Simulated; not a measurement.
# PaCl4 (element-swapped structure): how the settings move a single-point run

How sensitive is a single-point run of PaCl4 (element-swapped structure) to its settings? A reference run comes first, then four runs with altered input.

Method: reference: DFT PBE, plane waves, PAW, scalar-relativistic, no spin polarisation.

### Step 1. Starting point

Symmetry: Cmmm, No. 65, orthorhombic system. The conventional cell has a = 8.096 Å, b = 8.501 Å, c = 3.635 Å, α = 90.00°, β = 90.00°, γ = 90.00°. Cl (site symmetry m2m) is surrounded by 2 Pa at 2.43 Å. Around Pa (site symmetry mmm) lie 6 Cl at 2.31 to 2.43 Å. Cl (site symmetry 2mm) has 1 Pa at 2.31 Å as nearest neighbours.

As a file:

```xyz
5
Lattice="4.0479 4.2506 0.0000 4.0479 -4.2506 0.0000 0.0000 0.0000 -3.6349" Properties=species:S:1:pos:R:3 pbc="T T T"
Cl    4.0479   -2.6405   -1.8175
Cl    4.0479    2.6405   -1.8175
Pa    0.0000    0.0000    0.0000
Cl    2.3089    0.0000    0.0000
Cl    5.7869    0.0000    0.0000
```

### Step 2. Reference

The input, input.yaml:

```yaml
crystal:
  lattice:
    - [4.047942, 4.25062, 0.0]
    - [4.047942, -4.25062, 0.0]
    - [0.0, 0.0, -3.634928]
  atoms:
    - { symbol: Cl, position: [0.1894, 0.8106, 0.5] }
    - { symbol: Cl, position: [0.8106, 0.1894, 0.5] }
    - { symbol: Pa, position: [0.0, 0.0, 0.0] }
    - { symbol: Cl, position: [0.2852, 0.2852, 0.0] }
    - { symbol: Cl, position: [0.7148, 0.7148, 0.0] }
  symmetry: { tolerance: 0.0003 }
kpoints:
  mp_grid: { grid: [3, 3, 5], shift: [0, 0, 0] }
magnetization:
  spin_polarized: false
scf:
  occupations: { method: fermi_dirac }
hamiltonian:
  pseudopotentials: { kind: paw }
  xc: pbe
basis:
  ecutwfc: 420
output:
  forces: true
  stress: true
  eigenvalues: true
```

Started as:

```sh
$ dft run input.yaml --threads 1 --pin off --max-ram 2560MiB --backend cpu --events-out ev --progress --plain --runs-dir out
```

### Step 3. Changing settings: symmetry.detect false, tolerance left out

Changes to input.yaml since step 2:

```diff
@@ -11,3 +11,3 @@
     - { symbol: Cl, position: [0.7148, 0.7148, 0.0] }
-  symmetry: { tolerance: 0.0003 }
+  symmetry: { detect: false }
 kpoints:
@@ -27 +27,5 @@
   eigenvalues: true
+  write_density: true
+  write_potential: true
+  elf: true
+  volumetric_format: npy
```

### Step 4. Variant: xc revpbe, accuracy low

Changes to input.yaml since step 2:

```diff
@@ -20,3 +20,3 @@
   pseudopotentials: { kind: paw }
-  xc: pbe
+  xc: revpbe
 basis:
@@ -27 +27,2 @@
   eigenvalues: true
+accuracy: low
```

### Step 5. Changing settings: hubbard.sites [{species: Pa, l: f, u_eff: 5.0}], hubbard.double_counting fll, xc_grid 3

Changes to input.yaml since step 2:

```diff
@@ -21,4 +21,6 @@
   xc: pbe
+  hubbard: { sites: [{ species: Pa, l: f, u_eff: 5.0 }], double_counting: fll }
 basis:
   ecutwfc: 420
+  xc_grid: 3
 output:
```

### Step 6. A run with other settings

Changes to input.yaml since step 2:

```diff
@@ -18,2 +18,4 @@
   occupations: { method: fermi_dirac }
+  convergence: { dr2_threshold: 1.0e-16 }
+  max_iter: 50
 hamiltonian:
```

(Steps that only read results are left out.)

Before running it: what results should come out? Wanted: for each run, ending; energy change; pressure; gap; force.

**Answer**, as computed:

```
                                                                                       run     ending                                          energy change  pressure (GPa)  gap (eV)  force (eV/Å)  cycles   time
                                                                                 reference  converged                                                      0            26.5      0.00          4.78       9  2.9 s
                                              1: symmetry.detect false, tolerance left out  converged                                           0.0 meV/atom            26.5      0.00          4.78       9   11 s
                                                                2: xc revpbe, accuracy low  converged                                         not comparable            28.2      0.00          4.84       9    3 s
3: hubbard.sites [{species: Pa, l: f, u_eff: 5.0}], hubbard.double_counting fll, xc_grid 3  converged  +721.3 meV/atom (U changed: no physical gain or loss)            29.5      0.00          5.52      20  8.4 s
                                                                  4: dr2_threshold 1.0e-16  converged                                           0.0 meV/atom            26.5      0.00          4.78      17  4.4 s
```

Times don't compare one to one where runs were asked for different outputs or read a saved state (see the inputs); cycles may leave out searches for a lower state.

Residual by cycle in the longest SCF loop of each run; runs are numbered as in the table. The quantity is the density residual dr2, in eV.

```
cycle  reference    run 1    run 2   run 3    run 4
    1     0.0578   0.0578    0.078    48.1   0.0578
    3    0.00847  0.00847   0.0131    1.43  0.00847
    4    0.00281   0.0028  0.00392   0.491  0.00281
    6     8.4e-5   8.4e-5   8.9e-5  0.0376   8.4e-5
    7     5.7e-6   5.7e-6   7.0e-6  0.0105   5.7e-6
    9     3.5e-8   3.5e-8   5.4e-8  3.3e-4   3.5e-8
   10          -        -        -  9.6e-5   2.9e-9
   12          -        -        -  4.2e-5  5.6e-11
   13          -        -        -  2.0e-5  1.4e-12
   15          -        -        -  2.1e-6  1.7e-14
   16          -        -        -  6.9e-7  1.6e-15
   18          -        -        -  1.9e-8        -
```

What this shows: Of the converged runs whose energies compare with the reference's, none moves it noticeably. A changed U is a change of model: its shifts are not errors of convergence. The structure is not at rest: the sound run finds 27 GPa, so these are no properties of the relaxed crystal. 

The reference has limits of its own: it is run without spin, though an odd electron count or open d shells could carry moments; its mesh is coarse for a cell with so small a gap or none; the structure is made up and not relaxed.

Cost: 5 timed runs behind this (inputs of 5 atoms) took 2.9 to 11 s of wall time each (median 4.4 s), on one thread of Arm Neoverse V2. The hosts were shared, so the times are rough. The program was a development build.
